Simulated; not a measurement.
This guess for HfSnGeAu3 is about to be relaxed.

```
Hf Sn Ge Au
1.0
     3.52886    2.03739    3.43465
    -3.52886    2.03739    3.43465
     0.00000   -4.07477    3.43465
Hf Sn Ge Au
1 1 1 3
Direct
  0.64631 0.64631 0.64631
  0.28201 0.28201 0.28201
  0.02545 0.02545 0.02545
  0.93136 0.59718 0.93136
  0.93136 0.93136 0.59718
  0.59718 0.93136 0.93136
```

All numbers below come from an electronic-structure code, DFT PBE, scalar-relativistic, plane waves, PAW. Cutoff 420 eV, Gaussian smearing, Γ-centred meshes. Cell and atoms relax first on a coarse mesh, the cell is then made exact in the group found at 0.06 to 0.08 Å, and last on a converged mesh; the steps can't lower the symmetry of their start. No spin polarisation.

A guess keeps its type if space group and coordination stay and the shape of the cell changes little (axis ratios within about 15 %, angles within 6°); the volume may change.

Problem. Does this structure survive the relaxation?

Solution. It doesn't keep its type. The symmetry stays R3m (No. 160). The volume per atom shrinks by 19.2 %, from 24.7 to 20.0 Å³. The shortest distance goes from 2.25 Å (Hf–Au) to 2.63 Å (Ge–Au). The ratio c/a of the conventional cell changes by a factor of 1.42. Counting neighbours within 15 % of an atom's shortest distance, the start has Au 4, Ge 4, Hf 3, Sn 4 and the end Au 6, Ge 6, Hf 13, Sn 13. In detail, at the end Hf is surrounded by 3 Au at 3.03 Å, 1 Sn at 3.04 Å, 6 Au at 3.29 Å, 3 Ge at 3.42 Å and 3 Sn at 3.52 Å; Sn has 1 Hf at 3.04 Å, 3 Au at 3.05 Å, 6 Au at 3.30 Å, 3 Ge at 3.41 Å and 3 Hf at 3.52 Å; Ge has 6 Au at 2.63–2.64 Å, 3 Sn at 3.41 Å and 3 Hf at 3.42 Å; around Au lie 2 Ge at 2.63–2.64 Å, 4 Au at 2.87–2.97 Å, 1 Hf at 3.03 Å, 1 Sn at 3.05 Å, 2 Hf at 3.29 Å and 2 Sn at 3.30 Å.

Space group R3m:H (No. 160). a = 5.847 Å, b = 5.847 Å, c = 12.135 Å, α = 90.00°, β = 90.00°, γ = 120.00°
```json
{"atom": "Hf", "site": "3a", "symmetry": "3m", "x": "0.3333", "y": "0.6667", "z": "0.2766"}
{"atom": "Sn", "site": "3a", "symmetry": "3m", "x": "0.3333", "y": "0.6667", "z": "0.0264"}
{"atom": "Ge", "site": "3a", "symmetry": "3m", "x": "0.3333", "y": "0.6667", "z": "0.6547"}
{"atom": "Au", "site": "9b", "symmetry": ".m", "x": "0.4971", "y": "0.5029", "z": "0.4853"}
```

The last run used a 6×6×6 mesh for its 6-atom cell and Gaussian smearing of 0.10 eV. These runs have no spin–orbit coupling, which can matter for Au and Hf. Symmetry constrained the relaxation, so the result can be a saddle point. Another cell of the same search, in P3m1, lies 29 meV/atom lower, so this cell isn't the stable form at this level.

Time and hardware: 3 of the runs behind this (PBE cell relaxation; inputs of 6 atoms) took 1.8 to 4.2 min of wall time each, on one thread of Arm Neoverse V1. Launch command: `dft run input.yaml --threads 1 --pin off --max-ram 2560MiB --backend cpu --events-out ev --progress --plain --runs-dir out`. The hosts were shared, so the times are rough. The program was a development build.
